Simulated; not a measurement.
# AlN: start and end of a relaxation

A trial structure of AlN was built thus: sheets of the FeN type as a bilayer (elements of the layers in order: AlN (FeN type), AlN (FeN type)). A sheet's type names the database crystal that the layer was cut from. Its size is a rough estimate.

This is a two-dimensional sheet: the third axis spans vacuum and isn't periodic. Symmetry isn't written into the files.

start.cif

```cif
data_structure
_symmetry_space_group_name_H-M 'P 1'
_symmetry_Int_Tables_number 1
_cell_length_a 3.0375
_cell_length_b 4.7088
_cell_length_c 21.0000
_cell_angle_alpha 90.000
_cell_angle_beta 90.000
_cell_angle_gamma 90.000
_cell_volume 300.36
loop_
_atom_site_label
_atom_site_type_symbol
_atom_site_fract_x
_atom_site_fract_y
_atom_site_fract_z
_atom_site_occupancy
Al1 Al 0.50000 0.82389 0.39315 1
Al2 Al 0.00000 0.32389 0.38794 1
Al3 Al 0.00000 0.82389 0.60685 1
Al4 Al 0.50000 0.32389 0.61206 1
N1 N 0.50000 0.15256 0.34752 1
N2 N 0.00000 0.65256 0.43357 1
N3 N 0.00000 0.15256 0.65248 1
N4 N 0.50000 0.65256 0.56643 1
```

These are results of DFT PBE+D3(BJ), scalar-relativistic, plane waves, PAW, not measurements. Cutoff 420 eV, Gaussian smearing, Γ-centred meshes. In-plane cell and atoms relax first on a coarse mesh and then on a converged one. The steps can't lower the symmetry of their start. No spin polarisation.

end.cif

```cif
data_structure
_symmetry_space_group_name_H-M 'P 1'
_symmetry_Int_Tables_number 1
_cell_length_a 3.4337
_cell_length_b 5.0091
_cell_length_c 36.6085
_cell_angle_alpha 90.000
_cell_angle_beta 90.000
_cell_angle_gamma 90.000
_cell_volume 629.66
loop_
_atom_site_label
_atom_site_type_symbol
_atom_site_fract_x
_atom_site_fract_y
_atom_site_fract_z
_atom_site_occupancy
Al1 Al 0.50000 0.80267 0.25849 1
Al2 Al 0.00000 0.30267 0.25849 1
Al3 Al 0.00000 0.80267 0.31515 1
Al4 Al 0.50000 0.30267 0.31515 1
N1 N 0.50000 0.17378 0.25598 1
N2 N 0.00000 0.67378 0.25598 1
N3 N 0.00000 0.17378 0.31766 1
N4 N 0.50000 0.67378 0.31766 1
```

The symmetry goes from pm2a (No. 31) to cm2e (No. 36). The area per atom grows by 20.3 %, from 1.8 to 2.1 Å². The shortest distance goes from 1.82 Å (Al–N) to 1.84 Å (Al–N). The energy falls by about 0.52 eV/atom (the start's value is from the coarse mesh). The program sets the height of the box itself, so the height of the cell differs between start and end.

```yaml
Layer_group: cm2e (No. 36)
In-plane_cell: a = 3.434 Å, b = 5.009 Å, γ = 90.0°
Area_per_atom: 2.15 Å²
Thickness_between_the_outermost_nuclei: 2.26 Å
Energy_over_the_elements: −0.864 eV/atom
Gap_on_the_8×6×1_mesh_of_the_8-atom_cell: 3.16 eV
```

Energies over the elements count from the elements' standard structures at the same level (N₂ as a molecule), with no fitted energy shifts. Whether it is stable depends on the other phases of the system, which aren't compared here.

The last run used Gaussian smearing of 0.02 eV. Symmetry constrained the relaxation, so the result can be a saddle point. In all, the 3 runs took 22 min on 1 thread of Intel(R) Xeon(R) Processor @ 2.50GHz (Skylake/Cascade Lake) (shared host).
